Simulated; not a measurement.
# NaFeAs: the cost of one run

Computed with an electronic-structure code (DFT PBE, scalar-relativistic, plane waves, PAW, unless a step's input says otherwise).

### 1 The structure to begin with

It takes space group P4/nmm (No. 129, tetragonal). Conventional cell: a = 3.785 Å, b = 3.785 Å, c = 7.460 Å, α = 90.00°, β = 90.00°, γ = 90.00°. Around Na (site symmetry 4mm) lie 5 As at 2.92 to 3.35 Å and 4 Fe at 3.25 Å. Fe (site symmetry -4m2) is surrounded by 4 As at 2.40 Å and 4 Fe at 2.68 Å. Around As (site symmetry 4mm) lie 4 Fe at 2.40 Å and 5 Na at 2.92 to 3.35 Å.

Coordinates:

```xyz
6
Lattice="3.7853 0.0000 0.0000 0.0000 3.7853 0.0000 0.0000 0.0000 7.4605" Properties=species:S:1:pos:R:3 pbc="T T T"
Na    1.8927    0.0000    4.8233
Na    0.0000    1.8927    2.6372
Fe    0.0000    0.0000    0.0000
Fe    1.8927    1.8927    0.0000
As    1.8927    0.0000    1.4702
As    0.0000    1.8927    5.9903
```

An earlier run at PBE left this cell at 17.816 Å³/atom and -0.01 GPa (10×10×6 mesh).

### 2 Antiferromagnetic, in the cell as typed

Input file input.yaml:

```yaml
crystal:
  lattice:
    - [3.7853189018, 0.0, 0.0]
    - [0.0, 3.7853189018, 0.0]
    - [0.0, 0.0, 7.4604911387]
  atoms:
    - { symbol: Na, position: [0.5, 0.0, 0.646508465] }
    - { symbol: Na, position: [0.0, 0.5, 0.353491535] }
    - { symbol: Fe, position: [0.0, 0.0, 0.0], spin: 2.5 }
    - { symbol: Fe, position: [0.5, 0.5, 0.0], spin: -2.5 }
    - { symbol: As, position: [0.5, 0.0, 0.1970697438] }
    - { symbol: As, position: [0.0, 0.5, 0.8029302562] }
basis:
  ecutwfc: 420
  ecutrho_ratio: 4
kpoints:
  mp_grid: { grid: [10, 10, 6] }
hamiltonian:
  xc: pbe
scf:
  occupations: { method: gaussian, width: 0.05 }
  lower_state_search: "off"
output:
  forces: true
  stress: true
  eigenvalues: true
  populations: true
magnetization:
  spin_polarized: true
```

The run is started by

```console
> dft run input.yaml --threads 4 --pin off --max-ram 10240MiB --backend cpu --events-out ev --progress --plain --runs-dir out
```

Q: Estimate wall time and peak memory on 4 threads of Intel Xeon 6975P-C (Granite Rapids), shared host.

About 19 s, with a peak of 0.93 GiB.
